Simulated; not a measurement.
Calculation for LuHg: DFT, PBE, all-electron LAPW, non-relativistic. This run: no relativity, cell and atoms relaxed.

The cell comes from a relaxation on PAW files under the same functional, begun from a database entry that needn't be the ground state.

Command: `dft run input.yaml --threads 1 --pin off --max-ram 2048MiB --backend cpu --events-out ev --progress --plain --runs-dir out` It took 82 s on 1 thread of Intel(R) Xeon(R) Platinum 8259CL CPU @ 2.50GHz (Skylake/Cascade Lake), on a shared host, peak memory 0.54 GiB.

```yaml
crystal:
  lattice:
    - [3.6531332628, 0.0, 0.0]
    - [0.0, 3.6531332628, 0.0]
    - [0.0, 0.0, 3.6531332628]
  atoms:
    - { symbol: Lu, position: [0.5, 0.5, 0.5] }
    - { symbol: Hg, position: [0.0, 0.0, 0.0] }
kpoints:
  mp_grid: { grid: [11, 11, 11] }
scf:
  occupations: { method: fermi_dirac, width: 0.05 }
hamiltonian:
  xc: pbe
  pseudopotentials:
    kind: all_electron
    lapw: { basis_error: 0.0005 }
    relativity: none
output:
  forces: true
  stress: true
  eigenvalues: true
relax:
  f_tol: 0.005
  max_steps: 20
  cell: {}
```

Output:

```
The last accepted step is kept in <dir> (removed where the run ends without a failure and the disk answers)
LAPW: plane waves up to 7.911 Å⁻¹, error target 5.0e-4 eV per atom; Lu in spheres of 1.552 Å, 41 of its electrons in bands, Dirac shells []; Hg in spheres of 1.517 Å, 34 of its electrons in bands, Dirac shells [] (how accurate: hamiltonian.pseudopotentials.lapw.basis_error, Limitations)
Engine: dft
Pseudopotentials: kind: all_electron
Pseudopotential: Lu, LAPW, valence charge 41, lapw/all_electron/none/Lu, Schrödinger's equation, point nucleus
Pseudopotential: Hg, LAPW, valence charge 34, lapw/all_electron/none/Hg, Schrödinger's equation, point nucleus
Functional definition: PBE
  parameter kappa = 0.804
  parameter beta = 0.06672455060314922
  exchange = pbe_x(kappa = kappa, mu = beta*pi^2/3)
  correlation = pbe_c(beta = beta)
Crystal: 2 atoms, lattice volume = 48.752 Å³
Basis set: ecut = 238.44918381855146 eV, 437 PW (Γ), exchange–correlation at level 2
Bands: 45, of which v1, the nominal top of the filled ones, is band 38 counted from 1 (37 counted from 0)
Symmetry: 48 space group operations
Space group: Pm-3m (ITA 221), of the structure as read, at distance tolerance 3.7e-5 Å
k-points: 56 of 1331
Non-local potential: Lu, projectors of the file, none
Non-local potential: Hg, projectors of the file, none
Initial density: superposition of atomic densities (chi_scale 0.1, normalization cell, long waves kept (reshape's long-wave potential 0.00 eV rms))
Initial wavefunctions: plane waves of lowest kinetic energy (no species holds an atomic orbital)
Functional: x = pbe(κ = 0.804, μ = 0.2195149727645171), c = pbe(β = 0.06672455060314922)
iter 1 solved again at ethr=1.78e-4 eV; its pass at ethr=1.00e-1 eV (dr2=1.33e-1 eV) is discarded
SCF iter   1: F=—  HF=-878072.391679 eV  |F-HF|=—  |Δ(HF+E_count)|=         —  Δρ=1.57e-2  dr2=1.33e-1  ethr=1.78e-4  ⟨swp⟩=2.9  Hψ=15371  notcnv=0
preconditioner: auto → Kerker (q_TF=auto, 2.931 Å⁻¹)  [metal: Δε(μ)=0.016 eV  Ē_g=15.526 eV  σ=0.050 eV  W_gap=0.08  n_scr=18 (ndim 8)  ℏωp=31.5 eV  f_vac=0.000  D(μ)=3.35/eV (n_scr^D=32)]
SCF iter   2: F=—  HF=-878072.130342 eV  |F-HF|=—  |Δ(HF+E_count)|=   2.61e-1  Δρ=7.53e-3  dr2=3.02e-2  ethr=1.78e-4  ⟨swp⟩=3.0  Hψ=8005  notcnv=0
SCF iter   3: F=—  HF=-878072.109783 eV  |F-HF|=—  |Δ(HF+E_count)|=   2.06e-2  Δρ=6.30e-3  dr2=2.12e-2  ethr=4.03e-5  ⟨swp⟩=2.0  Hψ=7448  notcnv=0
SCF iter   4: F=—  HF=-878072.109423 eV  |F-HF|=—  |Δ(HF+E_count)|=         —  Δρ=3.38e-3  dr2=6.98e-3  ethr=2.82e-5  ⟨swp⟩=2.0  Hψ=7370  notcnv=0
the basis was enlarged: its passes take 89.7 KiB over the memory plan, 1 of 1 planned eigensolver slots
SCF iter   5: F=—  HF=-878072.108897 eV  |F-HF|=—  |Δ(HF+E_count)|=   5.26e-4  Δρ=2.09e-3  dr2=3.03e-3  ethr=9.31e-6  ⟨swp⟩=2.0  Hψ=7435  notcnv=0
SCF iter   6: F=—  HF=-878072.108739 eV  |F-HF|=—  |Δ(HF+E_count)|=   1.58e-4  Δρ=9.32e-4  dr2=6.08e-4  ethr=4.05e-6  ⟨swp⟩=2.0  Hψ=7406  notcnv=0
iter 7 solved again at ethr=6.27e-8 eV; its pass at ethr=8.10e-7 eV (dr2=4.70e-5 eV) is discarded
SCF iter   7: F=—  HF=-878072.108814 eV  |F-HF|=—  |Δ(HF+E_count)|=   7.49e-5  Δρ=2.95e-4  dr2=4.70e-5  ethr=6.27e-8  ⟨swp⟩=2.0  Hψ=12600  notcnv=0
SCF iter   8: F=—  HF=-878072.108815 eV  |F-HF|=—  |Δ(HF+E_count)|=   4.38e-7  Δρ=9.23e-5  dr2=4.65e-6  ethr=6.27e-8  ⟨swp⟩=2.0  Hψ=7448  notcnv=0
SCF iter   9: F=—  HF=-878072.108815 eV  |F-HF|=—  |Δ(HF+E_count)|=   5.85e-7  Δρ=3.29e-5  dr2=5.98e-7  ethr=6.19e-9  ⟨swp⟩=2.1  Hψ=7451  notcnv=0
SCF iter  10: F=—  HF=-878072.108815 eV  |F-HF|=—  |Δ(HF+E_count)|=   2.29e-7  Δρ=1.20e-5  dr2=6.72e-8  ethr=7.98e-10  ⟨swp⟩=2.5  Hψ=7485  notcnv=0
SCF iter  11: F=-878072.108815 eV  HF=-878072.108815 eV  |F-HF|=3.73e-9  |Δ(HF+E_count)|=   4.19e-9  Δρ=3.67e-6  dr2=6.98e-9  ethr=8.96e-11  ⟨swp⟩=2.2  Hψ=7460  notcnv=0
SCF 1 converged in 11 iterations: F = -878072.108815 eV  dr2 = 6.98e-9
relax step   1: F+E_penalty+E_count = -878072.10881511 eV  Δ(F+E_penalty+E_count) = +0.000e0 eV  max|allowed force component| = 8.957e-30 eV/Å  Δτ_max = 0.0000 Å  P = +10.996 GPa  Ω = 48.752 Å³  (11 SCF iters, accepted)
Crystal: 2 atoms, lattice volume = 56.236 Å³
Basis set: ecut = 216.79631328497504 eV, 437 PW (Γ), exchange–correlation at level 2
Initial density: handed on by an earlier stage of this run
Initial wavefunctions: those handed on with the density
iter 1 solved again at ethr=2.46e-5 eV; its pass at ethr=1.00e-1 eV (dr2=1.85e-2 eV) is discarded
SCF iter   1: F=—  HF=-878072.349168 eV  |F-HF|=—  |Δ(HF+E_count)|=         —  Δρ=3.39e-3  dr2=1.85e-2  ethr=2.46e-5  ⟨swp⟩=4.0  Hψ=12908  notcnv=0
preconditioner: auto → Kerker (q_TF=auto, 2.862 Å⁻¹)  [metal: Δε(μ)=0.020 eV  Ē_g=15.464 eV  σ=0.050 eV  W_gap=0.10  n_scr=26 (ndim 8)  ℏωp=29.3 eV  f_vac=0.000  D(μ)=1.79/eV (n_scr^D=18)]
SCF iter   2: F=—  HF=-878072.339495 eV  |F-HF|=—  |Δ(HF+E_count)|=   9.67e-3  Δρ=1.78e-3  dr2=5.43e-3  ethr=2.46e-5  ⟨swp⟩=2.0  Hψ=7281  notcnv=0
SCF iter   3: F=—  HF=-878072.338250 eV  |F-HF|=—  |Δ(HF+E_count)|=   1.25e-3  Δρ=1.27e-3  dr2=2.89e-3  ethr=7.24e-6  ⟨swp⟩=2.0  Hψ=7418  notcnv=0
[... lines left out ...]
relax step   3: F+E_penalty+E_count = -878072.33748736 eV  Δ(F+E_penalty+E_count) = -1.898e-5 eV  max|allowed force component| = 6.471e-32 eV/Å  Δτ_max = 0.0000 Å  P = +0.017 GPa  Ω = 56.299 Å³  (4 SCF iters, accepted)
iter 1 solved again at ethr=4.85e-11 eV; its pass at ethr=1.00e-1 eV (dr2=3.64e-8 eV) is discarded
SCF iter   1: F=—  HF=-878072.337486 eV  |F-HF|=—  |Δ(HF+E_count)|=         —  Δρ=3.84e-6  dr2=2.34e-8  ethr=4.85e-11  ⟨swp⟩=6.2  Hψ=15369  notcnv=0
preconditioner: auto → Kerker (q_TF=auto, 2.862 Å⁻¹)  [metal: Δε(μ)=0.039 eV  Ē_g=15.436 eV  σ=0.050 eV  W_gap=0.19  n_scr=26 (ndim 8)  ℏωp=29.3 eV  f_vac=0.000  D(μ)=2.05/eV (n_scr^D=18)]
SCF iter   2: F=-878072.337487 eV  HF=-878072.337487 eV  |F-HF|=7.80e-9  |Δ(HF+E_count)|=   2.51e-7  Δρ=3.13e-6  dr2=1.67e-8  ethr=3.13e-11  ⟨swp⟩=3.0  Hψ=7618  notcnv=0
SCF 4 converged in 2 iterations: F = -878072.337487 eV  dr2 = 1.67e-8
relax step   4: F+E_penalty+E_count = -878072.33748656 eV  Δ(F+E_penalty+E_count) = +7.972e-7 eV  max|allowed force component| = 5.752e-32 eV/Å  Δτ_max = 0.0000 Å  P = +0.017 GPa  Ω = 56.299 Å³  stress off target by 1.73e-2 GPa  SCF on the basis re-selected at this cell (its energy is not comparable with the rows above)  (2 SCF iters)
basis re-selected at this cell: Δ(F+E_penalty+E_count) = +7.972e-7 eV, ΔP = +0.000 GPa vs the last step (what re-selecting the basis moved, after the strain that the cell walked since its last selection, with what the two solves' SCF thresholds leave and, on support functions, any second-order correction that the steps lacked; it is no measure of the basis error at this ecutwfc). This SCF's stress stands 1.73e-2 GPa from its target on what of the cell is left free (relax.cell.stress_tol is 5.00e-2 GPa) and its largest allowed force component is 5.75e-32 eV/Å (relax.f_tol is 5.00e-3 eV/Å): within both
SCF converged after 2 iterations
Free energy (F): -878072.337487 eV
Harris-Foulkes:  -878072.337487 eV  (|F-HF|=7.80e-9)
Internal energy: -878072.319777 eV  (E = F + TS)
E sigma→0 (E₀):  -878072.328632 eV
Entropy (-TS):   -0.017710 eV (-8.855 meV/atom)
Fermi energy:    15.953141 eV
--- Per-component energies (eV) ---
  E_band       = -5191.635902
  E_kinetic    = 877847.339356
  E_xc         = -17293.415127
  E_electrostatic = -1738626.244005  (all electrons and nuclei)
  E_smearing   = -0.017710  (= −TS)
  E_closure    = 0.000000  (closes the sum)
  E_atoms      = -878066.087342  (free atoms, spherical and without spin; not in F)
  Σ components = -878072.337487   (vs F -878072.337487, Δ=0.00e0)
  Basis errors (estimates in eV, not in F): energy 1.2e-4 per atom: plane waves 9.4e-5 (5.0e-5 summed), levels above the bands 1.2e-72, relativity 0.0e0, radial functions 2.5e-5, core shells 1.3e-7; eigenvalues (radial functions only) 3.8e-7; not estimated: angular momenta, meshes, grids; target (lapw.basis_error) 5.0e-4; muffin-tin radii Lu 1.628 Å, Hg 1.591 Å
--- Forces (eV/Å), atoms counted from 1 ---
  atom   1  Lu    -0.00000000     0.00000000     0.00000000
  atom   2  Hg    -0.00000000    -0.00000000     0.00000000
  max |Σ_I F_I| component: 1.48e-31 eV/Å
--- Stress (GPa, compression-positive) ---
        0.017273       0.000000       0.000000
        0.000000       0.017273       0.000000
        0.000000       0.000000       0.017273
  P = ⅓ Tr σ = 0.0173 GPa (0.173 kbar)
--- Band table (eV; the first three rows and the last of 56) ---
  k-point 0: bands = ["-313.1867", "-313.1867", "-313.1867", "-172.9008", "-172.9008", "-172.8963", "-172.8963", "-172.8963", "-92.0265", "-92.0185", "-92.0185", "-92.0185", "-92.0121", "-92.0121", "-92.0121", "-73.5814", "-41.9486", "-41.9486", "-41.9486", "-30.0114", "-9.2867", "-9.2867", "-9.2867", "5.5915", "5.5915", "5.5915", "5.5931", "5.5931", "5.5931", "5.5991", "6.9931", "6.9931", "7.3142", "7.3142", "7.3142", "9.5907", "16.0876", "16.0876", "19.2953", "19.2953", "19.2953", "20.2573", "20.2573", "20.2573", "24.8664"]
  k-point 1: bands = ["-313.1867", "-313.1867", "-313.1867", "-172.9008", "-172.9008", "-172.8963", "-172.8963", "-172.8963", "-92.0265", "-92.0185", "-92.0185", "-92.0185", "-92.0121", "-92.0121", "-92.0121", "-73.5814", "-41.9488", "-41.9486", "-41.9486", "-30.0108", "-9.2971", "-9.2860", "-9.2860", "5.5905", "5.5916", "5.5916", "5.5921", "5.5931", "5.5931", "5.5981", "6.9996", "7.0196", "7.3083", "7.3083", "7.3179", "9.6957", "16.0445", "16.0885", "18.8188", "18.8188", "19.2843", "19.9088", "20.8382", "20.8382", "25.2380"]
  k-point 2: bands = ["-313.1867", "-313.1867", "-313.1867", "-172.9008", "-172.9008", "-172.8963", "-172.8963", "-172.8963", "-92.0265", "-92.0185", "-92.0185", "-92.0185", "-92.0121", "-92.0121", "-92.0121", "-73.5813", "-41.9493", "-41.9485", "-41.9485", "-30.0093", "-9.3249", "-9.2840", "-9.2840", "5.5879", "5.5895", "5.5908", "5.5908", "5.5943", "5.5943", "5.5957", "7.0170", "7.0906", "7.2925", "7.2925", "7.3275", "10.0077", "15.7867", "16.0910", "18.1682", "18.1682", "19.2550", "19.3923", "21.8075", "21.8075", "25.6655"]
  k-point 55: bands = ["-313.1867", "-313.1867", "-313.1867", "-172.9008", "-172.9008", "-172.8963", "-172.8963", "-172.8963", "-92.0265", "-92.0185", "-92.0185", "-92.0185", "-92.0121", "-92.0121", "-92.0121", "-73.5811", "-41.9507", "-41.9507", "-41.9507", "-29.9906", "-9.3855", "-9.3855", "-9.3854", "5.5883", "5.5883", "5.5884", "5.5901", "5.5987", "5.5987", "5.5988", "7.0905", "7.0995", "7.0995", "7.5695", "7.5695", "14.1688", "14.4394", "14.4394", "17.2728", "19.6417", "19.6417", "19.8514", "20.9601", "20.9601", "22.9749"]
--- Relaxed structure (3 steps of the walk, 3 accepted, 1 SCFs on fresh bases) ---
  F+E_penalty+E_count = -878072.33748656 eV   max|allowed force component| = 5.752e-32 eV/Å   (the final SCF, on the basis selected at the relaxed cell)
  cell:  # Å, volume = 56.2987 Å³
    - [3.8326524704064147, -2.1506217712324133e-33, 2.0543252740130515e-33]
    - [-1.6370404527291505e-33, 3.8326524704064147, 2.5679065925163143e-34]
    - [2.0543252740130515e-33, 2.5679065925163143e-34, 3.8326524704064147]
  atoms:
    - { symbol: Lu, position: [0.5, 0.5, 0.5] }
    - { symbol: Hg, position: [-8.347325047419373e-35, 2.635997383395536e-35, -1.7573315889303904e-35] }
```

Next run (spin-orbit coupling on), as changes to the input before:

```diff
   mp_grid: { grid: [11, 11, 11] }
+  band_path:
+    path:
+      - [0.0, 0.0, 0.0]
+      - [0.0, 0.5, 0.0]
+      - [0.5, 0.5, 0.0]
+      - [0.0, 0.0, 0.0]
+      - [0.5, 0.5, 0.5]
+      - [0.0, 0.5, 0.0]
+      - [0.5, 0.5, 0.5]
+      - [0.5, 0.5, 0.0]
+    npoints: 8
 scf:
   xc: pbe
-  pseudopotentials:
-    kind: all_electron
-    lapw: { basis_error: 0.0005 }
-    relativity: none
+  pseudopotentials: { kind: all_electron, lapw: { basis_error: 0.0005 } }
 output:
   eigenvalues: true
-relax:
-  f_tol: 0.005
-  max_steps: 20
-  cell: {}
+magnetization:
+  noncollinear: true
+  spin_orbit: true
```

Results part of the output:

```
SCF 1 converged in 12 iterations: F = -931633.043211 eV  dr2 = 3.99e-9
NSCF: frozen V_eff on 57 k-points
SCF converged after 12 iterations
Magnetization: |M| = 0.0000 μB,  M = (+0.0000, +0.0000, +0.0000) μB
[... lines left out ...]
  k-point 0: bands = ["-175.0953", "-175.0953", "-175.0953", "-175.0953", "-165.1953", "-165.1953", "-165.1953", "-165.1953", "-165.1912", "-165.1912", "-96.9190", "-96.9190", "-77.1158", "-77.1158", "-77.1047", "-77.1047", "-77.1047", "-77.1047", "-72.9248", "-72.9248", "-72.9145", "-72.9145", "-72.9145", "-72.9145", "-72.9084", "-72.9084", "-58.9724", "-58.9724", "-40.6710", "-40.6710", "-40.6710", "-40.6710", "-38.5029", "-38.5029", "-14.1580", "-14.1580", "-7.2582", "-7.2582", "-7.2582", "-7.2582", "9.8020", "9.8020", "9.8020", "9.8020", "9.8273", "9.8273", "11.5077", "11.5077", "11.5077", "11.5077", "11.8959", "11.8959", "11.9114", "11.9114", "11.9114", "11.9114", "11.9165", "11.9165", "13.4278", "13.4278", "13.4292", "13.4292", "13.4292", "13.4292", "13.4411", "13.4411", "18.8747", "18.8747", "18.8747", "18.8747", "21.4405", "21.4405", "22.5501", "22.5501", "22.5501", "22.5501", "22.9353", "22.9353", "23.3171", "23.3171", "23.3171", "23.3171", "25.1845", "25.1845"]
  k-point 1: bands = ["-175.0953", "-175.0953", "-175.0953", "-175.0953", "-165.1953", "-165.1953", "-165.1953", "-165.1953", "-165.1912", "-165.1912", "-96.9190", "-96.9190", "-77.1158", "-77.1158", "-77.1047", "-77.1047", "-77.1047", "-77.1047", "-72.9248", "-72.9248", "-72.9145", "-72.9145", "-72.9145", "-72.9145", "-72.9084", "-72.9084", "-58.9724", "-58.9724", "-40.6713", "-40.6713", "-40.6710", "-40.6710", "-38.5025", "-38.5025", "-14.1599", "-14.1599", "-7.2689", "-7.2689", "-7.2571", "-7.2571", "9.8065", "9.8065", "9.8171", "9.8171", "9.9515", "9.9515", "11.5057", "11.5057", "11.5185", "11.5185", "11.8392", "11.8392", "11.9117", "11.9117", "11.9238", "11.9238", "11.9655", "11.9655", "13.4275", "13.4275", "13.4313", "13.4313", "13.4314", "13.4314", "13.4430", "13.4430", "18.7679", "18.7679", "18.8521", "18.8521", "21.0174", "21.0174", "22.0144", "22.0144", "22.2532", "22.2532", "22.6772", "22.6772", "23.4543", "23.4543", "24.2016", "24.2016", "26.0401", "26.0401"]
  k-point 2: bands = ["-175.0953", "-175.0953", "-175.0953", "-175.0953", "-165.1953", "-165.1953", "-165.1953", "-165.1953", "-165.1912", "-165.1912", "-96.9190", "-96.9190", "-77.1158", "-77.1158", "-77.1047", "-77.1047", "-77.1047", "-77.1047", "-72.9248", "-72.9248", "-72.9145", "-72.9145", "-72.9145", "-72.9145", "-72.9084", "-72.9084", "-58.9724", "-58.9724", "-40.6720", "-40.6720", "-40.6709", "-40.6709", "-38.5014", "-38.5014", "-14.1651", "-14.1651", "-7.2974", "-7.2974", "-7.2542", "-7.2542", "9.8184", "9.8184", "9.8531", "9.8531", "10.3142", "10.3142", "11.5000", "11.5000", "11.5587", "11.5587", "11.7760", "11.7760", "11.9129", "11.9129", "11.9505", "11.9505", "12.0159", "12.0159", "13.4256", "13.4256", "13.4369", "13.4369", "13.4388", "13.4388", "13.4484", "13.4484", "18.1845", "18.1845", "18.7904", "18.7904", "20.4876", "20.4876", "21.2070", "21.2070", "21.6135", "21.6135", "22.5991", "22.5991", "24.3980", "24.3980", "25.3740", "25.3740", "27.2200", "27.2200"]
  k-point 55: bands = ["-175.0953", "-175.0953", "-175.0953", "-175.0953", "-165.1953", "-165.1953", "-165.1953", "-165.1953", "-165.1912", "-165.1912", "-96.9189", "-96.9189", "-77.1158", "-77.1158", "-77.1047", "-77.1047", "-77.1047", "-77.1047", "-72.9248", "-72.9248", "-72.9145", "-72.9145", "-72.9145", "-72.9145", "-72.9084", "-72.9084", "-58.9731", "-58.9731", "-40.6749", "-40.6749", "-40.6749", "-40.6749", "-38.4899", "-38.4899", "-14.2237", "-14.2237", "-7.4095", "-7.4095", "-7.4095", "-7.4095", "9.9349", "9.9349", "9.9456", "9.9456", "11.3518", "11.3518", "11.9032", "11.9032", "11.9126", "11.9126", "11.9135", "11.9135", "12.0472", "12.0472", "12.0527", "12.0527", "13.3929", "13.3929", "13.4234", "13.4234", "13.4436", "13.4436", "13.4436", "13.4436", "15.5806", "15.5806", "16.3135", "16.3135", "16.7206", "16.7206", "17.6968", "17.6968", "22.3637", "22.3637", "22.8779", "22.8779", "23.0048", "23.0048", "24.2859", "24.2859", "24.5082", "24.5082", "24.7890", "24.7890"]
```

Next run (spin-orbit coupling on, cell and atoms relaxed), as changes to the input before:

```diff
   mp_grid: { grid: [11, 11, 11] }
-  band_path:
-    path:
-      - [0.0, 0.0, 0.0]
-      - [0.0, 0.5, 0.0]
-      - [0.5, 0.5, 0.0]
-      - [0.0, 0.0, 0.0]
-      - [0.5, 0.5, 0.5]
-      - [0.0, 0.5, 0.0]
-      - [0.5, 0.5, 0.5]
-      - [0.5, 0.5, 0.0]
-    npoints: 8
 scf:
   eigenvalues: true
+relax:
+  f_tol: 0.005
+  max_steps: 10
+  cell: {}
 magnetization:
```

Command: `dft run input.yaml --threads 1 --pin off --max-ram 2048MiB --backend cpu --events-out ev --progress --plain --runs-dir out` It took 12 min on 1 thread of Intel(R) Xeon(R) Platinum 8259CL CPU @ 2.50GHz (Skylake/Cascade Lake) (shared host), peak memory 1.1 GiB.

Results part of the output:

```
basis re-selected at this cell: Δ(F+E_penalty+E_count) = -1.525e-8 eV, ΔP = -0.000 GPa vs the last step (what re-selecting the basis moved, after the strain that the cell walked since its last selection, with what the two solves' SCF thresholds leave and, on support functions, any second-order correction that the steps lacked; it is no measure of the basis error at this ecutwfc). This SCF's stress stands 1.59e-2 GPa from its target on what of the cell is left free (relax.cell.stress_tol is 5.00e-2 GPa) and its largest allowed force component is 4.31e-27 eV/Å (relax.f_tol is 5.00e-3 eV/Å): within both
SCF converged after 2 iterations
Magnetization: |M| = 0.0000 μB,  M = (+0.0000, +0.0000, +0.0000) μB
Absolute magnetization: 0.0000 μB (∫|m|)
  site 0: m = (+0.0000, +0.0000, +0.0000) μB, |m| = 0.0000 μB  (R = 1.55 Å)
  site 1: m = (+0.0000, +0.0000, +0.0000) μB, |m| = 0.0000 μB  (R = 1.50 Å)
Free energy (F): -931633.045084 eV
Harris-Foulkes:  -931633.045084 eV  (|F-HF|=5.36e-9)
Internal energy: -931633.037348 eV  (E = F + TS)
E sigma→0 (E₀):  -931633.041216 eV
Entropy (-TS):   -0.007737 eV (-3.868 meV/atom)
[... lines left out ...]
  k-point 2: bands = ["-174.7876", "-174.7876", "-174.7876", "-174.7876", "-164.8875", "-164.8875", "-164.8875", "-164.8875", "-164.8834", "-164.8834", "-96.6730", "-96.6730", "-76.8692", "-76.8692", "-76.8578", "-76.8578", "-76.8578", "-76.8578", "-72.6782", "-72.6782", "-72.6677", "-72.6677", "-72.6677", "-72.6677", "-72.6614", "-72.6614", "-58.7264", "-58.7264", "-40.4260", "-40.4260", "-40.4248", "-40.4248", "-38.1914", "-38.1914", "-13.8563", "-13.8563", "-6.9915", "-6.9915", "-6.9460", "-6.9460", "10.0543", "10.0543", "10.0900", "10.0900", "10.5241", "10.5241", "11.7389", "11.7389", "11.7941", "11.7941", "12.0404", "12.0404", "12.2204", "12.2204", "12.2551", "12.2551", "12.3047", "12.3047", "13.7328", "13.7328", "13.7446", "13.7446", "13.7466", "13.7466", "13.7565", "13.7565", "18.4655", "18.4655", "19.0623", "19.0623", "20.7825", "20.7825", "21.5096", "21.5096", "21.9382", "21.9382", "22.9269", "22.9269", "24.7539", "24.7539", "25.7374", "25.7374", "27.6483", "27.6483"]
  k-point 55: bands = ["-174.7876", "-174.7876", "-174.7876", "-174.7876", "-164.8875", "-164.8875", "-164.8875", "-164.8875", "-164.8834", "-164.8834", "-96.6729", "-96.6729", "-76.8692", "-76.8692", "-76.8578", "-76.8578", "-76.8578", "-76.8578", "-72.6782", "-72.6782", "-72.6677", "-72.6677", "-72.6677", "-72.6677", "-72.6614", "-72.6614", "-58.7272", "-58.7272", "-40.4291", "-40.4291", "-40.4291", "-40.4291", "-38.1791", "-38.1791", "-13.9180", "-13.9180", "-7.1090", "-7.1090", "-7.1090", "-7.1090", "10.1776", "10.1776", "10.1888", "10.1888", "11.5856", "11.5856", "12.2100", "12.2100", "12.2198", "12.2198", "12.2214", "12.2214", "12.2994", "12.2994", "12.3053", "12.3053", "13.6980", "13.6980", "13.7308", "13.7308", "13.7517", "13.7517", "13.7517", "13.7517", "15.8291", "15.8291", "16.5532", "16.5532", "16.9606", "16.9606", "17.9841", "17.9841", "22.7112", "22.7112", "23.2339", "23.2339", "23.3493", "23.3493", "24.6485", "24.6485", "24.8750", "24.8750", "25.1773", "25.1773"]
--- Relaxed structure (3 steps of the walk, 3 accepted, 1 SCFs on fresh bases) ---
  F+E_penalty+E_count = -931633.04508432 eV   max|allowed force component| = 4.308e-27 eV/Å   (the final SCF, on the basis selected at the relaxed cell)
  cell:  # Å, volume = 48.1246 Å³
    - [3.6373821121296683, 5.135813185032629e-34, 1.1234591342258874e-34]
    - [5.7777898331617076e-34, 3.6373821121296683, 0.0]
    - [9.62964972193618e-35, -1.6049416203226965e-35, 3.6373821121296683]
  atoms:
    - { symbol: Lu, position: [0.5, 0.5, 0.5] }
    - { symbol: Hg, position: [1.1532488556447294e-35, -4.3933289851122465e-36, -1.0983322553563133e-36] }
```
